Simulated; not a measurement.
What DFT gives for LiIn$_{2}$Ir

```xyz
4
Lattice="4.5993 0.0000 0.0000 2.1783 -3.8063 0.0000 0.0000 0.0000 19.7002" Properties=species:S:1:pos:R:3 pbc="T T T"
Ir    1.4340   -0.7544   10.3893
Li    3.4778   -2.0018    8.5000
In    3.7626   -2.0126   11.2002
In    5.8437   -3.2663    9.2996
```

Single point with r2SCAN, dipole correction along c with an applied field of 0.209 V/Å, collinear spin. Cutoff 500 eV, PAW datasets, 5×5×1 Γ-centred k mesh, fermi-dirac filling (width 0.1 eV).

The state carries no moments; the state need not be the lowest.

**Question.** Describe some of the short contacts.

**Answer.** Li–In at 2.67 Å: least valence density 0.10 e/Å³ and ELF 0.05 there. Ir–In at 2.68 Å: least valence density 0.39 e/Å³ and ELF 0.30 there. Ir–Li at 3.05 Å: least valence density 0.09 e/Å³ and ELF 0.06 there. These are pseudo-fields; inside the PAW spheres they differ from the all-electron ones.

**Question.** Where is the largest force?

**Answer.** The largest is on Ir1: 1.39 eV/Å, components (0.04, -0.01, -1.39). It makes 108° with the line to a nearest neighbour, In3 at 2.68 Å.

**Question.** Is there a gap?

**Answer.** It is a metal, with about 2.3 states/eV a cell as the mean within 0.25 eV of the Fermi level, mostly In p (64 %) and Ir d (22 %).

**Question.** Which element gives electrons and which takes them?

**Answer.** Bader charges in e: Li +0.87, In -0.11 to +0.53, Ir -1.29. In the mean Li gives up most and Ir takes most.

Origin: a slab in vacuum, so it need not be a known compound. Caveats: the input typed no starting moments; the exchange-correlation potential is rough where the density is thin; the k mesh is coarse if the cell is a metal; stress is the mean over slab and vacuum.

Cost: 2 min on 1 thread of Arm Neoverse V1 (shared host), peak memory 1.3 GiB (start from a saved density). The time holds forces, stress, Bader, DOS, ELF.
